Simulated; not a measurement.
This trial cell of MoW4 was written down by chemical analogy (I4/mmm, No. 139). Its size is a guess.

Space group I4/mmm (No. 139). a = 3.180 Å, b = 3.180 Å, c = 15.900 Å, α = 90.00°, β = 90.00°, γ = 90.00°
```json
{"atom": "Mo", "site": "2a", "symmetry": "4/mmm", "x": "0.0000", "y": "0.0000", "z": "0.0000"}
{"atom": "W", "site": "4e", "symmetry": "4mm", "x": "0.0000", "y": "0.0000", "z": "0.2000"}
{"atom": "W", "site": "4e", "symmetry": "4mm", "x": "0.0000", "y": "0.0000", "z": "0.4000"}
```

Level of theory: DFT PBE, scalar-relativistic, plane waves, PAW. Cutoff 420 eV, Gaussian smearing, Γ-centred meshes. Cell and atoms relax first on a coarse mesh, the cell is then made exact in the group found at 0.06 to 0.08 Å, and last on a converged mesh; the steps can't lower the symmetry of their start. No spin polarisation.

A guess keeps its type if space group and coordination stay and the shape of the cell changes little (axis ratios within about 15 %, angles within 6°); the volume may change.

Question: Will the relaxed cell still be of the starting type?

Answer: It keeps its type. The symmetry stays I4/mmm (No. 139). The volume per atom stays near 16.1 Å³. The shortest distance goes from 2.75 Å (Mo–W and W–W) to 2.75 Å (Mo–W). The ratio c/a of the conventional cell changes by a factor of 1.00. Counting neighbours within 15 % of an atom's shortest distance, the start has Mo 8, W 8 and the end Mo 8, W 8.

The last run used a 14×14×14 mesh for its 5-atom cell and Gaussian smearing of 0.10 eV. Spin–orbit coupling, which can matter for W, is left out. Symmetry constrained the relaxation, so the result can be a saddle point.

Wall time of the runs with 5 atoms in the input, where recorded: PBE single point, 41 s; PBE cell relaxation (2 runs), 31 s to 3 min each. They ran on one thread of AMD EPYC 7R43 (Zen 3). Launch command: `dft run input.yaml --threads 1 --pin off --max-ram 2560MiB --backend cpu --events-out ev --progress --plain --runs-dir out`. This isn't a like-for-like benchmark. The hosts were shared, so the times are rough. The program was a development build.
